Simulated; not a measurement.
# BeSe: the cost of one run

Program: an electronic-structure code. PAW datasets, plane waves, zero pressure. No spin polarisation. The prototype was imposed, so other structures may be more stable.

**1. The structure to begin with**

The sheet's in-plane cell has a = 3.376 Å, b = 3.376 Å (γ = 120.0°), and its outermost atoms lie 0.40 Å apart along the normal. Around Be lie 3 Se at 1.99 Å; around Se lie 3 Be at 1.99 Å.

Coordinates:

```xyz
2
Lattice="3.3764 0.0000 0.0000 -1.6882 2.9240 0.0000 0.0000 0.0000 16.0000" Properties=species:S:1:pos:R:3 pbc="T T F"
Be    0.0000    1.9494    8.0000
Se    1.6882    0.9747    8.4000
```
The sheet repeats along a and b alone.

**2. Relaxation with PBE**

input.yaml reads:

```yaml
crystal:
  lattice:
    - [3.3763847079, 0.0, 0.0]
    - [-1.688192354, 2.92403493, 0.0]
    - [0.0, 0.0, 16.0]
  atoms:
    - { symbol: Be, position: [0.3333333333, 0.6666666667, 0.5] }
    - { symbol: Se, position: [0.6666666667, 0.3333333333, 0.525] }
  periodic: [true, true, false]
kpoints:
  mp_grid: { grid: [12, 12, 1] }
hamiltonian:
  xc: pbe
scf:
  occupations: { method: fermi_dirac, width: 0.02 }
relax:
  f_tol: 0.005
  cell: {}
```

Q: Estimate wall time and peak memory on 1 × NVIDIA H100 80GB HBM3 with 2 threads of AMD EPYC 7R13 (Zen 3), shared host.

About 8.4 s, with a peak of 1.2 GiB on the host.
